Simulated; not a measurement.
Reading a calculation: NaFeO2-type RbAcSe₂

Level of theory: DFT, r²SCAN, scalar-relativistic, no spin polarisation; plane waves to 600 eV with PAW datasets, 6×6×6 k-mesh, Gaussian smearing of 0.05 eV; PAW files: the program's generated set soft_2.

The start was a prototype's sites filled with these elements, not a measured cell.

The relaxed structure (symmetry read at 0.01 Å). Symmetry: R-3m, No. 166, trigonal system. Conventional cell: a = 4.607 Å, b = 4.607 Å, c = 23.979 Å, α = 90.00°, β = 90.00°, γ = 120.00°. Rb (site symmetry -3m) has 6 Se at 3.53 Å as nearest neighbours. Around Ac (site symmetry -3m) lie 6 Se at 3.14 Å. Around Se (site symmetry 3m) lie 3 Ac at 3.14 Å and 3 Rb at 3.53 Å. (Shells end 15 % past the nearest neighbour.)

Results at this level of theory:

* Volume: 36.74 Å³/atom
* Band gap: 2.91 eV
* Smallest direct gap: 3.11 eV
* Bader charges: Rb 0.80; Ac 2.02; Se -1.41 e
* f electrons (orthogonalised atomic orbitals): Ac 0.47
* Formation energy from the elements (0 K, uncorrected): -2.10 eV/atom
* Bulk modulus (Birch–Murnaghan): 31 GPa
* Pressure derivative B0′: 4.8
* Shear modulus (Hill): 18.6 GPa
* Young's modulus: 47 GPa
* Poisson's ratio: 0.25
* Elastically stable: yes

Problem. Should it be a metal or an insulator?

Solution. Formal charges Rb⁺, Ac³⁺, Se²⁻ balance and leave closed shells on every ion, so a band insulator is expected, and the gap is 2.91 eV.

Problem. What kind of gap is it?

Solution. It is indirect: 2.91 eV, against 3.11 eV for the smallest direct gap. Within 0.6 eV of the edges the projected states are 88 % Se 4p at the top of the valence band and 79 % Ac 6d at the bottom of the conduction band. Crossing the gap moves an electron from the anion's filled p shell to the metal's empty orbitals, as in ionic insulators.

Shannon's ionic radii give a check on the bond lengths: Rb⁺ with 6 neighbours 1.52 Å + Se²⁻ 1.98 Å = 3.50 Å against a computed mean of 3.53 Å; Ac³⁺ with 6 neighbours 1.12 Å + Se²⁻ 1.98 Å = 3.10 Å against a computed mean of 3.14 Å. Sums and bonds agree within 3 %, so ion sizes set the bond lengths.

Problem. How ionic is it?

Solution. Bader charges against formal ones: Rb +0.80 (+1), Ac +2.02 (+3), Se −1.41 (−2). The cations give up 71 % of the formal charge; Bader charges stay under formal ones because the anions' density reaches into the cations' basins.

Problem. How stiff is it, in energy terms?

Solution. B0·V0 = 31.1 GPa × 36.65 Å³ = 7.10 eV/atom sets the scale: near the minimum ΔE ≈ ½ B0 V0 x², with x = V/V0 − 1, and a pressure of 0.3 GPa squeezes the volume by about 1 %. At the ends of the curve: x = −3.8 % predicts 5.1 meV/atom and the run gives 5.5; x = +7.2 % predicts 18.6 meV/atom and the run gives 16.3. The lopsidedness is anharmonic: atoms resist being pushed together more than being pulled apart.

Problem. Which Debye temperature follows from the elastic moduli?

Solution. K = 31 GPa and G = 18.6 GPa (Hill). With a density of 5.316 g/cm³ (mean mass 117.6 u, 36.74 Å³/atom), K = 31.2 and G = 18.62 GPa from the unrounded constants, v_l = √((K + 4G/3)/ρ) = 3250 m/s and v_t = √(G/ρ) = 1870 m/s. The mean [(1/v_l³ + 2/v_t³)/3]^(−1/3) is 2080 m/s, and θ_D = (ħ/k_B)(6π²/V)^(1/3) v_m ≈ 190 K, with V the volume an atom.

Semilocal functionals underestimate band gaps, commonly by a third or more. Spin–orbit coupling, which matters for such heavy elements, is left out.

Wall time of the runs with 4 atoms in the input, where recorded: r2SCAN single point, 66 s; r2SCAN fixed-volume relaxation (5 runs), 72 to 83 s each; r2SCAN elastic-constant run, 14 min. They ran on 4 threads (processor not recorded). This isn't a like-for-like benchmark. The program was a development build.
